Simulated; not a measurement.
## What DFT gives for ScC

```
CELL_PARAMETERS angstrom
0.00000 2.40887 2.40887
2.40887 0.00000 2.40887
2.40887 2.40887 0.00000
ATOMIC_POSITIONS crystal
C 0.50000 0.50000 0.50000
Sc 0.00000 0.00000 0.00000
```

Level: PBE, no spin polarisation; 420 eV; 9×9×9 Γ-centred mesh; gaussian occupations (width 0.0139 eV); the program, fixed geometry.

- Electronic structure: It is a metal, with about 1.8 states/eV a cell as the mean within 0.25 eV of the Fermi level, mostly C p (66 %) and Sc d (31 %).
- Contacts: C–Sc at 2.41 Å: least valence density 0.31 e/Å³ and ELF 0.23 there. These are pseudo-fields; inside the PAW spheres they differ from the all-electron ones.
- Stress: The pressure is -10.9 GPa (compression positive), so with the atoms held at these fractions the cell would first shrink.
- Formation energy: -0.10 eV an atom against the elements' usual phases (free molecules for gases, crystals otherwise, with no correction for O₂ or N₂), so it is bound against them; other compounds may still compete. Relaxing would lower it.

Origin: a known structure type with other elements, at an estimated volume, so it need not be a known compound. Caveats: many states at the Fermi level without spin polarisation, so a magnetic state may lie lower.

Timing: the run behind this (2 atoms in its input) needed 8.9 s of wall time on one thread (processor not recorded). The program was a development build.
